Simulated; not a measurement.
Input

```yaml
crystal:
  lattice:
    - [2.3570267148, 0.0, 0.0]
    - [-1.1785133574, 2.0412450124, 0.0]
    - [0.0, 0.0, 7.6260120173]
  atoms:
    - { symbol: Mn, position: [1.0, 1.0, 0.0] }
    - { symbol: Mn, position: [1.0, 0.0, 0.5] }
    - { symbol: Mn, position: [0.3333333333, 0.6666666667, 0.25] }
    - { symbol: Mn, position: [0.6666666667, 0.3333333333, 0.75] }
hamiltonian:
  xc: r2scan
  pseudopotentials:
    kind: paw
    paw:
      Mn: "pseudopotentials/Mn.paw"
basis:
  ecutwfc: 500
  fft_grid_basis: typed
kpoints:
  mp_grid: { grid: [16, 16, 5], shift: [0, 0, 0] }
magnetization:
  spin_polarized: false
scf:
  occupations: { method: fermi_dirac, width: 0.1 }
  lower_state_search: "off"
output:
  stress: true
```

Terminal output

```
Engine: dft, x86_64-unknown-linux-gnu
Pseudopotentials: kind: paw
Pseudopotential: Mn, paw, valence charge 15, recommended cutoff 500 eV (meta_gga) 
Functional definition: r2SCAN
  parameter k0 = 0.174
  parameter k1 = 0.065
  parameter a1 = 4.9479
  exchange = r2scan_x(k0 = k0, k1 = k1, a1 = a1)
  correlation = r2scan_c
Crystal: 4 atoms, lattice volume = 36.691 Å³
Basis set: ecut = 500 eV, 957 PW (Γ), exchange–correlation on 72×72×240 points (64 copies of the dense FFT grid, shifted against one another)
Bands: 36, of which v1, the nominal top of the filled ones, is band 30 counted from 1 (29 counted from 0)
Symmetry: 24 space group operations
Space group: P63/mmc (ITA 194), of the structure as read, at distance tolerance 3.3e-5 Å
k-points: 90 of 1280
Non-local potential: Mn, projectors of the file, l = 0: 3, l = 1: 2, l = 2: 3, l = 3: 1
PAW form: soft (Blöchl's): semilocal exchange-correlation on the pseudo side does not see the compensation charge
PAW frozen core: Mn, regenerated for the run's functional (the file was generated under x = pbe(κ = 0.804, μ = 0.2195149727645171), c = pbe(β = 0.06672455060314922))
PAW one-centre angular grid: Mn, 590 points (default); XC on 160 Gauss nodes
Initial density: superposition of atomic densities (neutral atoms: chi_scale 0, normalization atom), corrected by the library's trained network
Initial wavefunctions: pseudopotential atomic-orbital guess
Functional: x = r2scan, c = r2scan; τ floored in thin density (d = 2e-4 eV/Å³)
SCF iter   1: F=-15613.124869 eV  HF=-15613.011382 eV  |F-HF|=1.13e-1  |Δ(HF+E_count)|=         —  Δρ=2.65e-2  dr2=1.46e-1  dr2_τ=3.07e-1  ethr=1.77e-3  ⟨swp⟩=4.4  Hψ=11006  notcnv=0
SCF iter   2: F=-15612.850586 eV  HF=-15613.251824 eV  |F-HF|=4.01e-1  |Δ(HF+E_count)|=   2.40e-1  Δρ=3.19e-2  dr2=4.30e-1  dr2_τ=5.11e-3  ethr=2.43e-4  ⟨swp⟩=5.8  Hψ=23541  notcnv=0  defer=39  recentre
automatic band count: the SCF goes on with 42 bands, as 36 were too few: the levels above may hold too much charge
SCF iter   3: F=-15611.943831 eV  HF=-15613.294506 eV  |F-HF|=1.35e0  |Δ(HF+E_count)|=   4.27e-2  Δρ=5.65e-2  dr2=1.44e0  dr2_τ=1.45e-2  ethr=2.43e-4  ⟨swp⟩=2.7  Hψ=6721  notcnv=0  defer=79
SCF iter   4: F=-15613.238471 eV  HF=-15613.236019 eV  |F-HF|=2.45e-3  |Δ(HF+E_count)|=   5.85e-2  Δρ=6.98e-3  dr2=4.14e-3  dr2_τ=3.76e-4  ethr=2.43e-4  ⟨swp⟩=2.5  Hψ=5282  notcnv=0  defer=79
SCF iter   5: F=-15613.232735 eV  HF=-15613.241205 eV  |F-HF|=8.47e-3  |Δ(HF+E_count)|=   5.19e-3  Δρ=5.20e-3  dr2=9.23e-3  dr2_τ=8.02e-5  ethr=6.89e-6  ⟨swp⟩=2.3  Hψ=6577  notcnv=0  defer=79
SCF iter   6: F=-15613.240573 eV  HF=-15613.240605 eV  |F-HF|=3.26e-5  |Δ(HF+E_count)|=   6.00e-4  Δρ=4.77e-4  dr2=6.27e-5  dr2_τ=6.68e-6  ethr=6.89e-6  ⟨swp⟩=2.2  Hψ=5500  notcnv=0  defer=79
SCF iter   7: F=-15613.240640 eV  HF=-15613.240642 eV  |F-HF|=1.48e-6  |Δ(HF+E_count)|=   3.65e-5  Δρ=9.98e-5  dr2=1.19e-6  dr2_τ=1.23e-7  ethr=1.05e-7  ⟨swp⟩=1.5  Hψ=3857  notcnv=0  defer=79
SCF iter   8: F=-15613.240641 eV  HF=-15613.240641 eV  |F-HF|=7.30e-8  |Δ(HF+E_count)|=   6.01e-7  Δρ=2.07e-5  dr2=6.02e-8  dr2_τ=8.87e-9  ethr=1.67e-10  ⟨swp⟩=3.9  Hψ=16945  notcnv=0
SCF 1 converged in 8 iterations: F = -15613.240641 eV  dr2 = 6.02e-8
SCF converged after 8 iterations
Free energy (F): -15613.240641 eV
Harris-Foulkes:  -15613.240641 eV  (|F-HF|=7.30e-8)
Internal energy: -15613.109682 eV  (E = F + TS)
E sigma→0 (E₀):  -15613.175162 eV
Entropy (-TS):   -0.130959 eV (-32.740 meV/atom)
Fermi energy:    24.232049 eV
--- Per-component energies (eV) ---
  E_band       = -477.251287
  E_kinetic    = 1257.514778
  E_local      = -5570.675624  (includes V_loc(G=0)·N_el)
  E_nonlocal   = 948.680860
  E_hartree    = 2371.342262
  E_xc         = -455.829321
  E_vxc        = -673.029565  (∫ρ·V_xc dr)
  E_paw        = -5222.614205  (= ΣΔE_a)
  E_vpaw       = -1229.086815  (= ΣTr[D̂ρ^β])
  E_aug_tail   = -0.000019  (compensation charges beyond the density's cutoff)
  E_vtau       = 46.645246  (kinetic-family band-sum trace: ∫τ·v_τ [+ j·A + Jᵃ·Aᵃ] dr)
  E_ewald      = -8940.396241
  E_core_change = -1.132172  (= ΣΔE_core)
  E_smearing   = -0.130959  (= −TS)
  E_closure    = -0.000000  (closes the sum)
  Σ components = -15613.240641   (vs F -15613.240641, Δ=0.00e0)
--- Stress (GPa, compression-positive) ---
       51.924254       0.000000       0.000000
        0.000000      51.924254      -0.000000
        0.000000      -0.000000      51.369994
  P = ⅓ Tr σ = 51.7395 GPa (517.395 kbar)
```

Command:

```sh
dft run input.yaml --threads 1 --pin off --max-ram 3584MiB --backend cpu --events-out ev --progress --plain --runs-dir out
```

On 1 thread of Intel(R) Xeon(R) Platinum 8259CL CPU @ 2.50GHz (Skylake/Cascade Lake) (shared host) this took about 26 s of wall time and 26 s of CPU time.
